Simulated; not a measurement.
RbSbF₆, a known structure type with other elements, at an estimated volume

```
CELL_PARAMETERS angstrom
3.90679 2.25558 2.72216
-3.90679 2.25558 2.72216
0.00000 -4.51117 2.72217
ATOMIC_POSITIONS crystal
Rb 0.50000 0.50000 0.50000
Sb 0.00000 0.00000 0.00000
F 0.19930 0.28390 0.91790
F 0.91790 0.19930 0.28390
F 0.28390 0.91790 0.19930
F 0.80070 0.71610 0.08210
F 0.08210 0.80070 0.71610
F 0.71610 0.08210 0.80070
```

Single point with r2SCAN, no spin polarisation. Cutoff 500 eV, PAW datasets, 5×5×5 Γ-centred k mesh, gaussian filling (width 0.0137 eV).

**Electronic structure.** The gap is 6.89 eV, direct at the points sampled.
**Charges.** Bader charges in e: Rb +0.95, Sb +3.47, F -0.74. In the mean Sb gives up most and F takes most.
**Formation energy.** -2.76 eV an atom against the elements' usual phases (free molecules for gases, crystals otherwise, with no correction for O₂ or N₂), so it is bound against them; other compounds may still compete. Relaxing would lower it.
**Stress.** The pressure is 4.3 GPa (compression positive), so with the atoms held at these fractions the cell would first expand; the forces are large, so a full relaxation may end otherwise.
**Band edges.** Within 0.7 eV of the edges, the states project mainly on F p (100 %) below the gap and on Sb s (38 %), Rb s (26 %) and F p (25 %) above it.
**Contacts.** Sb–F at 1.85 Å: least valence density 0.96 e/Å³ and ELF 0.25 there. Rb–F at 3.08 Å: least valence density 0.05 e/Å³ and ELF 0.01 there, a closed-shell (ionic or weak) contact. Both are smooth PAW fields, read partly inside the augmentation spheres.
**Forces.** The largest is on F3 (and as large on other atoms): 1.39 eV/Å, components (-0.24, 1.12, 0.79). It makes 178° with the line to a nearest neighbour, Sb2 at 1.85 Å, pointing away from it.

Origin: a known structure type with other elements, at an estimated volume, so it need not be a known compound. 

Cost: the run behind this (8 atoms in its input) took 1.7 min (wall time) on one thread (processor not recorded). The program was a development build.
